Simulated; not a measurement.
An input:

```yaml
crystal:
  lattice:
    - [9.2563902204, -1.0e-10, 0.0]
    - [-4.6281951101, 8.0162690782, 0.0]
    - [0.0, 0.0, 5.5700591717]
  atoms:
    - { symbol: Hg, position: [0.0, 0.0, 0.0] }
    - { symbol: Hg, position: [0.3333333333, 0.6666666667, 0.5] }
    - { symbol: Hg, position: [0.6666666667, 0.3333333333, 0.5] }
hamiltonian:
  xc: blyp
  pseudopotentials:
    kind: paw
    paw:
      Hg: "pseudopotentials/Hg.paw"
basis:
  ecutwfc: 420
  fft_grid_basis: typed
kpoints:
  mp_grid: { grid: [5, 5, 7], shift: [0, 0, 0] }
magnetization:
  spin_polarized: false
scf:
  occupations: { method: fermi_dirac, width: 0.1 }
  lower_state_search: "off"
output:
  stress: true
```

and its output:

```
Engine: dft, aarch64-unknown-linux-gnu
Pseudopotentials: kind: paw
Pseudopotential: Hg, paw, valence charge 20, recommended cutoff 420 eV (normal) 
Functional definition: BLYP
  parameter beta = 0.0042
  parameter a = 0.04918
  parameter b = 0.132
  parameter c = 0.2533
  parameter d = 0.349
  exchange = b88_x(beta = beta)
  correlation = lyp_c(a = a, b = b, c = c, d = d)
Crystal: 3 atoms, lattice volume = 413.308 Å³
Basis set: ecut = 420 eV, 8047 PW (Γ), exchange–correlation on 128×128×80 points (8 copies of the dense FFT grid, shifted against one another)
Bands: 35, of which v1, the nominal top of the filled ones, is band 30 counted from 1 (29 counted from 0)
Symmetry: 24 space group operations
Space group: P6/mmm (ITA 191), of the structure as read, at distance tolerance 7.4e-5 Å
k-points: 20 of 175
Non-local potential: Hg, projectors of the file, l = 0: 3, l = 1: 2, l = 2: 2, l = 3: 1
PAW form: soft (Blöchl's): semilocal exchange-correlation on the pseudo side does not see the compensation charge
PAW frozen core: Hg, regenerated for the run's functional, and the local potential with it (the file was generated under x = pbe(κ = 0.804, μ = 0.2195149727645171), c = pbe(β = 0.06672455060314922))
PAW one-centre angular grid: Hg, 590 points (default); XC on 64 Gauss nodes
Initial density: superposition of atomic densities (neutral atoms: chi_scale 0, normalization atom), corrected by the library's trained network
Initial wavefunctions: pseudopotential atomic-orbital guess
Functional: x = b88, c = lyp
SCF iter   1: F=—  HF=-41523.520210 eV  |F-HF|=—  |Δ(HF+E_count)|=         —  Δρ=2.31e-3  dr2=3.11e-2  ethr=1.77e-3  ⟨swp⟩=5.3  Hψ=2547  notcnv=0
SCF iter   2: F=—  HF=-41523.510175 eV  |F-HF|=—  |Δ(HF+E_count)|=   1.00e-2  Δρ=5.29e-4  dr2=1.40e-3  ethr=5.19e-5  ⟨swp⟩=2.0  Hψ=1224  notcnv=0
SCF iter   3: F=—  HF=-41523.509580 eV  |F-HF|=—  |Δ(HF+E_count)|=   5.95e-4  Δρ=2.26e-4  dr2=2.23e-4  ethr=2.34e-6  ⟨swp⟩=3.0  Hψ=1240  notcnv=0
SCF iter   4: F=—  HF=-41523.509480 eV  |F-HF|=—  |Δ(HF+E_count)|=   1.01e-4  Δρ=4.16e-5  dr2=7.54e-6  ethr=3.72e-7  ⟨swp⟩=2.0  Hψ=1060  notcnv=0
SCF iter   5: F=—  HF=-41523.509562 eV  |F-HF|=—  |Δ(HF+E_count)|=   8.26e-5  Δρ=1.06e-5  dr2=4.95e-7  ethr=1.26e-8  ⟨swp⟩=2.0  Hψ=1060  notcnv=0
SCF iter   6: F=-41523.509562 eV  HF=-41523.509562 eV  |F-HF|=2.64e-8  |Δ(HF+E_count)|=   6.55e-8  Δρ=2.65e-6  dr2=2.89e-8  ethr=1.67e-10  ⟨swp⟩=4.0  Hψ=2340  notcnv=0
SCF 1 converged in 6 iterations: F = -41523.509562 eV  dr2 = 2.89e-8
SCF converged after 6 iterations
Free energy (F): -41523.509562 eV
Harris-Foulkes:  -41523.509562 eV  (|F-HF|=2.64e-8)
Internal energy: -41523.509562 eV  (E = F + TS)
E sigma→0 (E₀):  -41523.509562 eV
Fermi energy:    -0.960509 eV
--- Per-component energies (eV) ---
  E_band       = -2037.773724
  E_kinetic    = 1815.081127
  E_local      = -14323.943304  (includes V_loc(G=0)·N_el)
  E_nonlocal   = 209.521833
  E_hartree    = 6180.758744
  E_xc         = -651.577645
  E_vxc        = -771.402491  (∫ρ·V_xc dr)
  E_paw        = -29929.713531  (= ΣΔE_a)
  E_vpaw       = -1328.546757  (= ΣTr[D̂ρ^β])
  E_aug_tail   = 0.002675  (compensation charges beyond the density's cutoff)
  E_ewald      = -4824.090088
  E_core_change = 0.450628  (= ΣΔE_core)
  E_smearing   = -0.000000  (= −TS)
  E_closure    = 0.000000  (closes the sum)
  Σ components = -41523.509562   (vs F -41523.509562, Δ=0.00e0)
--- Stress (GPa, compression-positive) ---
        0.046028      -0.000000       0.000000
       -0.000000       0.046028       0.000000
        0.000000       0.000000       0.045017
  P = ⅓ Tr σ = 0.0457 GPa (0.457 kbar)
```

Cost: the BLYP equation of state behind this (3 atoms in its input) needed 5.3 s of wall time on 2 threads of Arm Neoverse V1. The host was shared, so the time is rough. The program was a development build.
